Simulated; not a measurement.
TlF (NiAs type), relaxed with r2SCAN in a PAW code. It is hexagonal, P6_3/mmc (No. 194); a = 3.775 Å, c = 6.964 Å in the conventional setting, 21.49 Å³ an atom. Around Tl lie 6 F at 2.79 Å; around F lie 6 Tl at 2.79 Å.

The axes x, y and z are those of this cell:
```
Tl F
1.0
     3.77536    0.00000    0.00000
    -1.88768    3.26956    0.00000
     0.00000    0.00000    6.96380
Tl F
2 2
Cartesian
  0.0000 0.0000 0.0000
  0.0000 0.0000 3.4819
  0.0000 2.1797 1.7410
  1.8877 1.0899 5.2229
```

Unstrained: PBE gives a direct gap of 2.113 eV at Γ. The r2SCAN gap is direct at Γ: 2.499 eV. With HSE06 the gap is 3.138 eV and direct, at Γ. Meshes: PBE 12×12×4, r2SCAN 12×12×4, HSE06 6×6×4. Strains are changes of length per length. After each strain the atoms were relaxed again with r2SCAN within the symmetry that the strain leaves, so tilts or polar shifts that break it weren't tested; points keep the names that they have in the unstrained zone. Spin-unpolarised throughout. Whether this structure exists isn't addressed.

Problem. For epitaxial -1.41 % in the xy plane, how far does the free direction move, and what happens to the gap?

Solution. The normal strain at zero normal stress is +1.22 %, 0.87 of the in-plane strain with the sign turned. PBE: the gap goes from 2.113 to 2.110 eV (-0.003 eV); it turns from direct (Γ) to indirect (Γ → M). r2SCAN: the gap goes from 2.499 to 2.470 eV (-0.029 eV); it turns from direct (Γ) to indirect (Γ → M). HSE06: the gap goes from 3.138 to 3.055 eV (-0.083 eV); it turns from direct (Γ) to indirect (K → M).

Problem. Apply uniaxial -1.69 % along z, other directions held. How far does the gap move, against the unstrained cell?

Solution. PBE: the gap goes from 2.113 to 1.971 eV (-0.142 eV). r2SCAN: the gap goes from 2.499 to 2.353 eV (-0.146 eV). HSE06: the gap goes from 3.138 to 2.962 eV (-0.176 eV). The r2SCAN energy rises by 1.6 meV an atom.

Spin-orbit coupling is left out; in compounds of Pb, Bi, Tl or Hg it can lower a gap by up to about 1 eV, split its edges or invert the bands.

The meshes of the hybrids are coarse, so their gaps aren't converged to the digits shown.

Timing: 12 timed runs behind this (inputs of 4 atoms) took 1.7 s to 4.8 min of wall time each (median 35 s), on 2 to 4 threads of Intel Xeon at 2.5 GHz (Skylake/Cascade Lake), where recorded. Of these: PBE single point (2 runs), 1.7 s each on 4 threads; r2SCAN single point (3 runs), 4.3 to 17 s each on 2 to 4 threads; PBE band structure, 11 s on 2 threads; HSE06 single point (3 runs), 53 s to 4.8 min each on 2 to 4 threads; r2SCAN relaxation, 76 s on 2 threads; PBE relaxation, 2.4 min on 2 threads. Each time covers all that its run computed. Some hosts were shared with other jobs. The program was a development build.
